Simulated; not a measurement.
SnS2 built on the CdCl2 prototype, relaxed with r2SCAN+rVV10: the symmetry is R-3m (No. 166, trigonal); a = 3.661 Å, c = 18.053 Å in the conventional setting, 23.29 Å³ an atom. Sn has 6 S at 2.57 Å; S has 3 Sn at 2.57 Å. One-shot G0W0@PBE in a PAW code on a 4×4×4 mesh (contour deformation, no spin-orbit coupling), from a PBE gap of 1.203 eV over the mesh points (the G0W0 gap is indirect on the mesh); the number N of bands summed and the screening cutoff rise together. (Calculated; spin-unpolarised; the phase may be known or hypothetical.)

```csv
N,cutoff (eV),1000/N,G0W0 gap (eV)
126,80,7.937,1.995
275,140,3.636,2.029
```

**Question.** Lay a straight line in 1000/N through these rows.

**Answer.** The slope is -0.0079 eV per unit of 1000/N and the intercept 2.058 eV.

**Question.** Predict the gap at N = 495 (210 eV).

**Answer.** 2.058 + (-0.0079) × 2.020 = 2.042 eV; the run gives 2.047 eV, +0.005 eV from the line.

**Question.** With that run's result added, what limit do the last two rows suggest?

**Answer.** Their slope is (2.047 − 2.029)/(2.020 − 3.636) = -0.0111, which meets 1/N = 0 at 2.07 eV, against 2.058 eV from the first line. The slope steepens, so 1/N isn't yet asymptotic and the true limit probably lies higher still; the k mesh isn't extrapolated.

No spin-orbit coupling is included; it can move band edges with weight on the heavy atoms by tenths of an eV.

Cost: 3 timed runs behind this (inputs of 3 atoms) took 81 s to 18 min of wall time each, on 2 threads of Arm Neoverse N1. Launch command: `dft run input.yaml --threads 2 --pin off --max-ram 3686MiB --backend cpu --events-out ev --progress --plain --runs-dir out`. The hosts were shared with other jobs. The program was a development build.
